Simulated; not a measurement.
**Band structure of LuBi**

```
CELL_PARAMETERS angstrom
0.00000 3.11766 3.11766
3.11766 0.00000 3.11766
3.11766 3.11766 0.00000
ATOMIC_POSITIONS crystal
Lu 0.00000 0.00000 0.00000
Bi 0.50000 0.50000 0.50000
```

Atoms are numbered in the order listed.

The cell was built from the rocksalt type and relaxed in the same program, and has space group Fm-3m; it needn't be a known or the stable phase.

No spin–orbit coupling, which matters for the heavy atoms here.

Method: DFT, r2SCAN, all-electron LAPW, scalar-relativistic.

Settings: a Γ-centred 10×10×10 k mesh, Fermi–Dirac smearing of 0.08 eV, basis error target 0.5 meV/atom, no spin polarisation.

Points in fractions of the reciprocal vectors of this cell: Γ (0, 0, 0), X (0.5, 0, 0.5), U (0.625, 0.25, 0.625), K (0.375, 0.375, 0.75), L (0.5, 0.5, 0.5), W (0.5, 0.25, 0.75). The path joins them by straight lines in the order Γ–X–U–K–Γ–L–W–X; legs that retrace an earlier one aren't tabulated. Energies are in eV from the Fermi level.

(1) List the levels at L between -14 and 6.5 eV.

(2) List the levels at W between -14 and 6.5 eV.

(3) List the levels at K between -14 and 6.5 eV.

(4) What is the band gap?

## Answers

(1) -10.92, -6.03 (×3), -6.02 (×3), -6.01, -5.14, -2.08 (×2), 2.88, 2.97 (×2), 3.17, 6.07 (×2).

(2) -10.89, -6.04, -6.03 (×2), -6.03 (×3), -6.01, -3.04 (×2), -2.95, 2.30, 2.44 (×2), 3.73, 4.01.

(3) -10.92, -6.04, -6.03 (×2), -6.03 (×2), -6.02, -6.02, -3.41, -3.39, -1.74, 0.93, 3.13, 3.27, 3.71, 4.03, 5.03.

(4) none: bands cross the Fermi level, a metal.

Cost: the run behind this (2 atoms in its input) took 25 s of wall time on one thread (processor not recorded). The program was a development build.
